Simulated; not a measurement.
**What internal relaxation does to the elastic constants of Al2SbP**

All numbers below come from DFT PBEsol, scalar-relativistic, plane waves, PAW. Settings: 420 eV plane-wave cutoff, Γ-centred 12×12×6 mesh, fixed occupations. No spin polarisation.

The cell, relaxed at this level:
```yaml
crystal:
  lattice:
    - [4.09036, 0.00000, 0.00000]
    - [-2.04518, 3.54236, 0.00000]
    - [0.00000, 0.00000, 6.76460]
  atoms:
    - { symbol: Al, position: [0.33333, 0.66667, 0.02580] }
    - { symbol: Al, position: [0.66667, 0.33333, 0.47687] }
    - { symbol: Sb, position: [0.66667, 0.33333, 0.86982] }
    - { symbol: P, position: [0.33333, 0.66667, 0.37751] }
```

The cell was built by swapping an element in a database structure (itself possibly hypothetical) and relaxing; it need not be the stable form of this composition.

Clamped-ion constants (GPa, Voigt order; atoms follow the strain homogeneously):
```
144.5  34.4  20.9   8.2   0.0   0.0
 34.4 144.5  20.9  -8.2   0.0   0.0
 20.9  20.9 168.8   0.0   0.0   0.0
  8.2  -8.2   0.0  38.6   0.0   0.0
  0.0   0.0   0.0   0.0  38.6   8.2
  0.0   0.0   0.0   0.0   8.2  55.1
```

Q: What are the constants once the atoms relax in each strained cell?

A:
```
115.4  44.0  33.7  -0.8   0.0   0.0
 44.0 115.4  33.7   0.8   0.0   0.0
 33.7  33.7 136.9   0.0   0.0   0.0
 -0.8   0.8   0.0  27.2   0.0   0.0
  0.0   0.0   0.0   0.0  27.2  -0.8
  0.0   0.0   0.0   0.0  -0.8  35.7
```
The Voigt shear modulus goes from 51.9 to 35.1 GPa and the Voigt bulk modulus from 67.8 to 65.6 GPa. Relaxation subtracts ΛᵀK⁻¹Λ/V, with Λ the forces that a strain puts on the atoms and K the zone-centre force constants. At a stable cell this can only lower the diagonal constants, and it acts only for strains that share their symmetry with an optical mode; elsewhere, and where the coupling is weak, the constants hardly move.

Cost: 2 runs of about 26 core-minutes in all, on Arm Neoverse V2 (shared hosts).